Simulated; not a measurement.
input.yaml

```yaml
crystal:
  lattice:
    - [3.6449065902, 0.0, 0.0]
    - [-1.8224532951, 3.1565817015, 0.0]
    - [0.0, 0.0, 5.8802819179]
  atoms:
    - { symbol: Ho, position: [0.3333333333, 0.6666666667, 0.25], spin: 3.526 }
    - { symbol: Ho, position: [0.6666666667, 0.3333333333, 0.75], spin: 3.526 }
hamiltonian:
  xc: revpbe
  pseudopotentials:
    kind: paw
    paw:
      Ho: "pseudopotentials/Ho.paw"
basis:
  ecutwfc: 420
  fft_grid_basis: typed
kpoints:
  mp_grid: { grid: [13, 13, 7], shift: [0, 0, 0] }
magnetization:
  spin_polarized: true
scf:
  occupations: { method: fermi_dirac, width: 0.05 }
output:
  stress: true
```

and its output:

```
Warning: where this run starts from atoms, the 4f shell of Ho (site 0, from 0) starts with a moment of 3.52 μB, by Hund's first rule and in the place of the 3.53 μB that the deck gives it, the electrons of either spin spread evenly over its orbitals. The first iterations hold it so, then one of them chooses the order of the orbitals in the run's own bands; that SCF has its whole band count from the start. From atoms the spins of two such shells start parallel, and a state with them opposed can lie lower; the other sense is tried behind the close alone, where the run goes by scf.lower_state_search: standard or full and nothing bars that. To start from spheres of the given moment, with no order chosen, type scf.initial_density.shell_occupations: []
Warning: where this run starts from atoms, the 4f shell of Ho (site 1, from 0) starts with a moment of 3.52 μB, by Hund's first rule and in the place of the 3.53 μB that the deck gives it, the electrons of either spin spread evenly over its orbitals. The first iterations hold it so, then one of them chooses the order of the orbitals in the run's own bands; that SCF has its whole band count from the start. From atoms the spins of two such shells start parallel, and a state with them opposed can lie lower; the other sense is tried behind the close alone, where the run goes by scf.lower_state_search: standard or full and nothing bars that. To start from spheres of the given moment, with no order chosen, type scf.initial_density.shell_occupations: []
Engine: dft, x86_64-unknown-linux-gnu
Pseudopotentials: kind: paw
Pseudopotential: Ho, paw, valence charge 21, recommended cutoff 420 eV (normal) 
Functional definition: revPBE
  parameter kappa = 1.245
  parameter beta = 0.06672455060314922
  exchange = pbe_x(kappa = kappa, mu = beta*pi^2/3)
  correlation = pbe_c(beta = beta)
Crystal: 2 atoms, lattice volume = 67.655 Å³
Basis set: ecut = 420 eV, 1315 PW (Γ)
Bands: 30, of which v1, the nominal top of the filled ones, is band 21 counted from 1 (20 counted from 0)
Symmetry: 24 space group operations
Space group: P63/mmc (ITA 194), of the structure as read, at distance tolerance 4.1e-5 Å
Magnetic group: BNS 194.263 (UNI 1493), of the structure as read, at distance tolerance 4.1e-5 Å
k-points: 84 of 1183
Non-local potential: Ho, projectors of the file, l = 0: 3, l = 1: 2, l = 2: 2, l = 3: 3
PAW form: soft (Blöchl's): semilocal exchange-correlation on the pseudo side does not see the compensation charge
PAW frozen core: Ho, regenerated for the run's functional, and the local potential with it (the file was generated under x = pbe(κ = 0.804, μ = 0.2195149727645171), c = pbe(β = 0.06672455060314922))
PAW one-centre angular grid: Ho, 590 points (default); XC on 64 Gauss nodes
Initial density: superposition of atomic densities (chi_scale 0.1, normalization cell)
Initial wavefunctions: pseudopotential atomic-orbital guess
Functional: x = revpbe(κ = 1.245, μ = 0.2195149727645171), c = pbe(β = 0.06672455060314922)
SCF iter   1: F=—  HF=-22654.097011 eV  |F-HF|=—  |Δ(HF+E_count)|=         —  Δρ=1.80e-2 (↑4.63e-3 ↓1.80e-2)  dr2=2.78e-1  dr2_m=4.11e-2  M=6.980 μB ∫|m|=7.076 μB  β_m=0.30  ethr=3.10e-3  ⟨swp⟩=5.6  Hψ=19365  notcnv=0  defer=8
spin=Collinear: Kerker preconditioning applied to the charge; magnetization (m = ρ↑ − ρ↓) channel mixes plain (no charge-response kernel on spin).
SCF iter   2: F=—  HF=-22653.682618 eV  |F-HF|=—  |Δ(HF+E_count)|=   4.14e-1  Δρ=1.05e-2 (↑4.29e-3 ↓1.05e-2)  dr2=9.92e-2  dr2_m=2.18e-2  M=6.941 μB ∫|m|=7.074 μB  β_m=0.53  ethr=6.63e-4  ⟨swp⟩=3.1  Hψ=10379  notcnv=0  defer=16
SCF iter   3: F=—  HF=-22653.768750 eV  |F-HF|=—  |Δ(HF+E_count)|=   8.61e-2  Δρ=8.09e-3 (↑3.00e-3 ↓8.09e-3)  dr2=8.12e-2  dr2_m=5.47e-3  M=6.867 μB ∫|m|=7.142 μB  β_m=0.49  ethr=2.36e-4  ⟨swp⟩=3.0  Hψ=9279  notcnv=0  defer=16
SCF iter   4: F=—  HF=-22653.607569 eV  |F-HF|=—  |Δ(HF+E_count)|=   1.61e-1  Δρ=1.50e-3 (↑1.47e-3 ↓1.50e-3)  dr2=4.57e-3  dr2_m=3.99e-4  M=6.779 μB ∫|m|=7.170 μB  β_m=0.74  ethr=1.93e-4  ⟨swp⟩=3.4  Hψ=10776  notcnv=0  defer=16
...
SCF iter  19: F=—  HF=-22655.026119 eV  |F-HF|=—  |Δ(HF+E_count)|=   5.36e-7  Δρ=9.90e-6 (↑1.50e-6 ↓9.90e-6)  dr2=3.07e-8  dr2_m=1.61e-8  M=7.028 μB ∫|m|=7.066 μB  β_m=1.00  ethr=1.17e-10  ⟨swp⟩=2.5  Hψ=23535  notcnv=0  defer=59
SCF iter  20: F=—  HF=-22655.026119 eV  |F-HF|=—  |Δ(HF+E_count)|=   4.50e-7  Δρ=6.33e-6 (↑1.13e-6 ↓6.33e-6)  dr2=9.93e-9  dr2_m=5.79e-9  M=7.028 μB ∫|m|=7.065 μB  β_m=0.35  ethr=7.31e-11  ⟨swp⟩=2.4  Hψ=21538  notcnv=0  defer=59
SCF iter  21: F=—  HF=-22655.026119 eV  |F-HF|=—  |Δ(HF+E_count)|=   5.02e-7  Δρ=5.24e-6 (↑1.92e-6 ↓5.24e-6)  dr2=4.32e-9  dr2_m=4.84e-9  M=7.027 μB ∫|m|=7.065 μB  β_m=0.20  ethr=2.36e-11  ⟨swp⟩=3.2  Hψ=25802  notcnv=0  defer=59
SCF iter  22: F=—  HF=-22655.026120 eV  |F-HF|=—  |Δ(HF+E_count)|=   7.13e-7  Δρ=4.95e-6 (↑1.80e-6 ↓4.95e-6)  dr2=2.99e-9  dr2_m=4.85e-9  M=7.028 μB ∫|m|=7.066 μB  β_m=0.30  ethr=1.03e-11  ⟨swp⟩=3.1  Hψ=27291  notcnv=0  defer=59
SCF iter  23: F=—  HF=-22655.026121 eV  |F-HF|=—  |Δ(HF+E_count)|=   1.16e-6  Δρ=4.17e-6 (↑2.26e-6 ↓4.17e-6)  dr2=4.22e-9  dr2_m=4.17e-9  M=7.028 μB ∫|m|=7.065 μB  β_m=0.94  ethr=7.13e-12  ⟨swp⟩=4.0  Hψ=32836  notcnv=0  defer=59
SCF iter  24: F=-22655.026123 eV  HF=-22655.026123 eV  |F-HF|=1.68e-8  |Δ(HF+E_count)|=   1.41e-6  Δρ=8.82e-6 (↑2.49e-6 ↓8.82e-6)  dr2=3.71e-8  dr2_m=1.44e-8  M=7.027 μB ∫|m|=7.065 μB  ethr=7.13e-12  ⟨swp⟩=3.8  Hψ=66841  notcnv=0
SCF 2 converged in 24 iterations: F = -22655.026123 eV  dr2 = 3.71e-8
SCF converged after 24 iterations
Magnetization: 7.0273 μB (24.5136 up, 17.4864 down)
Absolute magnetization: 7.0547 μB (∫|ρ↑−ρ↓|, with the PAW one-centre terms)
Spin contamination: 0.1148 ħ² per cell (⟨S²⟩ above its minimum at these occupations)
Per-site moments (μB) at R_I (Å): [(3.501309142635583, 1.4914528842219095), (3.5013091426355833, 1.4914528842219095)]
Free energy (F): -22655.026123 eV
Harris-Foulkes:  -22655.026123 eV  (|F-HF|=1.68e-8)
Internal energy: -22654.957287 eV  (E = F + TS)
E sigma→0 (E₀):  -22654.991705 eV
Entropy (-TS):   -0.068835 eV (-34.418 meV/atom)
Fermi energy:    11.587529 eV
--- Per-component energies (eV) ---
  E_band       = -18.322362
  E_kinetic    = 731.645653
  E_local      = -7991.728888  (includes V_loc(G=0)·N_el)
  E_nonlocal   = 1269.889874
  E_hartree    = 3423.273193
  E_xc         = -385.219326
  E_vxc        = -440.446883  (∫ρ·V_xc dr)
  E_paw        = -14031.811687  (= ΣΔE_a)
  E_vpaw       = -434.206918  (= ΣTr[D̂ρ^β])
  E_aug_tail   = 0.000078  (compensation charges beyond the density's cutoff)
  E_ewald      = -5670.800181
  E_core_change = -0.206004  (= ΣΔE_core)
  E_smearing   = -0.068835  (= −TS)
  E_closure    = -0.000000  (closes the sum)
  Σ components = -22655.026123   (vs F -22655.026123, Δ=0.00e0)
--- Stress (GPa, compression-positive) ---
        1.699970      -0.000183       0.000000
        0.000183       1.699970       0.000000
        0.000000       0.000000       1.997473
  P = ⅓ Tr σ = 1.7991 GPa (17.991 kbar)
--- Band table (eV; the first three rows and the last of 400) ---
  k-point 0 ↑: bands = ["-36.5468", "-36.5095", "-11.8317", "-11.4046", "-11.4046", "-11.3308", "-11.3308", "-11.2986", "6.5632", "8.6226", "8.6226", "8.6234", "8.6409", "8.6420", "8.6420", "9.0668", "9.1012", "9.4351", "9.4845", "9.5341", "9.5341", "9.5461", "9.5461", "9.6755", "12.3813", "13.8605", "13.8605", "13.9645", "14.4864", "14.4864"]
  k-point 1 ↑: bands = ["-36.5450", "-36.5114", "-11.8067", "-11.4010", "-11.4010", "-11.3344", "-11.3344", "-11.3266", "6.6960", "8.6231", "8.6234", "8.6234", "8.6407", "8.6413", "8.6413", "9.0607", "9.1060", "9.4110", "9.4859", "9.5348", "9.5348", "9.5436", "9.5473", "9.5473", "12.3453", "13.8006", "13.8006", "13.8279", "14.3794", "14.3794"]
  k-point 2 ↑: bands = ["-36.5398", "-36.5166", "-11.7360", "-11.4039", "-11.3908", "-11.3908", "-11.3447", "-11.3447", "7.0791", "8.6221", "8.6256", "8.6256", "8.6393", "8.6393", "8.6404", "9.0044", "9.0817", "9.1144", "9.4485", "9.4929", "9.5372", "9.5372", "9.5490", "9.5490", "12.3789", "13.4711", "13.7284", "13.7284", "14.1401", "14.1401"]
  k-point 199 ↓: bands = ["-34.9555", "-34.9518", "-10.6377", "-10.5999", "-10.5594", "-10.4537", "-10.4017", "-10.3579", "10.9736", "11.0380", "11.1337", "11.1625", "11.1691", "11.2002", "11.2896", "11.4516", "11.5525", "11.6174", "11.6224", "11.6914", "12.4545", "12.4731", "12.5370", "12.5377", "12.5684", "12.6422", "13.2460", "13.2464", "14.5577", "17.1701"]
```

The f occupation was not exhaustively searched.

Run time: the revPBE equation of state behind this (2 atoms in its input) took 51 s (wall time) on 4 threads (processor not recorded). The program was a development build.
